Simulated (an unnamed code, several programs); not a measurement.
MgCdSe₂, ordered on the zincblende lattice (R3m) with 4 atoms a cell, relaxed with r2SCAN in the unnamed code (plane waves, PAW): it is trigonal, R3m (No. 160); conventional cell a = 4.275 Å, c = 20.888 Å, 27.55 Å³ an atom. Mg has 4 Se at 2.57–2.59 Å; Cd has 4 Se at 2.64–2.65 Å; Se has 3 Mg at 2.59 Å and 1 Cd at 2.65 Å; Se has 1 Mg at 2.57 Å and 3 Cd at 2.64 Å. The cell was then scaled with its shape and fractional coordinates held, which makes it stiffer than a relaxed compression. No spin polarisation and no zero-point or thermal motion; the cell was built from a prototype and may be hypothetical.

```csv
V (Å³/atom),E (meV/atom)
25.901,17.39
26.728,4.08
27.554,0.00
29.207,14.30
```

Q: Pass a cubic E = c₀ + c₁u + c₂u² + c₃u³, with u = V − 27.348 Å³, through these points.

A: c₀ = 0.23, c₁ = -2.326, c₂ = 6.036, c₃ = -0.3830 (meV and Å³).

Q: Where is the minimum, and what bulk modulus follows?

A: dE/du = 0 at u = +0.196, so V₀ = 27.54 Å³. B = V₀ d²E/dV² = 27.54 × (2c₂ + 6c₃u) = 27.54 × 11.620 = 320 meV/Å³, and 1 meV/Å³ is 0.16022 GPa: 51 GPa. A third-order Birch-Murnaghan fit to all five points gives 27.55 Å³ and 51 GPa.

Q: Predict the energy and the pressure at the withheld volume, 28.381 Å³.

A: With u = +1.033: E ≈ 3.85 meV and P = −dE/dV ≈ -1.43 GPa. The run gives 3.79 meV and, from its stress, -1.42 GPa.

Timing: 5 of the runs behind this (r2SCAN single point; inputs of 4 atoms) took 12 to 13 s of wall time each (median 13 s), on 2 threads of Arm Neoverse V2. Launch command: `dft run input.yaml --threads 2 --pin off --max-ram 2764MiB --backend cpu --events-out ev --progress --plain --runs-dir out`. The hosts were shared with other jobs. The unnamed code was a development build.
